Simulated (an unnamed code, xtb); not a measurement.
## Loss of HCl: C4H9Cl → C4H8 + HCl

Species: C4H9Cl (1-chlorobutane) `CCCCCl`, singlet; C4H8 (1-butene) `C=CCC`, singlet; HCl (hydrogen chloride), singlet. 

Shapes, held fixed at every level: PBE0-D4/def2-TZVP. Flexible molecules stand in one conformer, not always the lowest. Programs: unnamed code, xtb 6.7.1. The zero-point and thermal change to 298 K, harmonic and unscaled (PBE0-D4/def2-TZVP), is -16.9 kJ/mol.

**Question.** Estimate the reaction enthalpy at 298 K.

**Answer.** From tabulated heats of formation (Active Thermochemical Tables, CRC Handbook of Chemistry and Physics), ΔH(298 K) = +62.2 kJ/mol. Nearest: CCSD/def2-SVP (-0.3); farthest: wB97X/6-31G* (spherical functions) (+43.8). 5 of 9 levels lie within 10 kJ/mol. The heats of C4H9Cl come from older tables and can be uncertain by 10 kJ/mol or more. The CBS estimate extrapolates MP2 from def2-TZVPP and def2-QZVPP and adds CCSD(T) − MP2 in the triple-zeta set, cores frozen. Core time is wall time times threads, on shared x86 and Arm servers, and rough.

| level | kind | ΔH (kJ/mol) | computed − measured | core time (all species) |
| --- | --- | --- | --- | --- |
| GFN1-xTB | semi-empirical | +98.2 | +36.0 | – |
| BLYP/6-31G* (spherical functions) | GGA | +65.7 | +3.5 | 22 s |
| PBE0-D4/def2-TZVPP | global hybrid | +79.4 | +17.2 | 15 s |
| HSE06/6-31G* (spherical functions) | range-separated hybrid | +104.3 | +42.1 | 27 s |
| wB97X/6-31G* (spherical functions) | range-separated hybrid | +106.0 | +43.8 | 94 s |
| B2PLYP/def2-TZVPP | double hybrid | +55.4 | -6.8 | 31 s |
| CCSD/def2-SVP | coupled cluster or CI | +61.9 | -0.3 | – |
| CCSD(T)/def2-TZVPP | coupled cluster or CI | +60.7 | -1.5 | 13 min |
| CCSD(T)/CBS estimate | coupled cluster or CI | +64.1 | +1.9 | 15 min |

Time and hardware: 1 to 4 threads of various AMD EPYC, Arm Neoverse and Intel Xeon processors (where recorded). PBE0-D4/def2-TZVP vibrational analysis in the unnamed code (3 runs, 2 to 14 atoms), 1.5 s to 2 min each on 2 to 4 threads. The times give a sense of scale, and aren't a controlled comparison. Some hosts were shared with other jobs. The unnamed code was a development build.
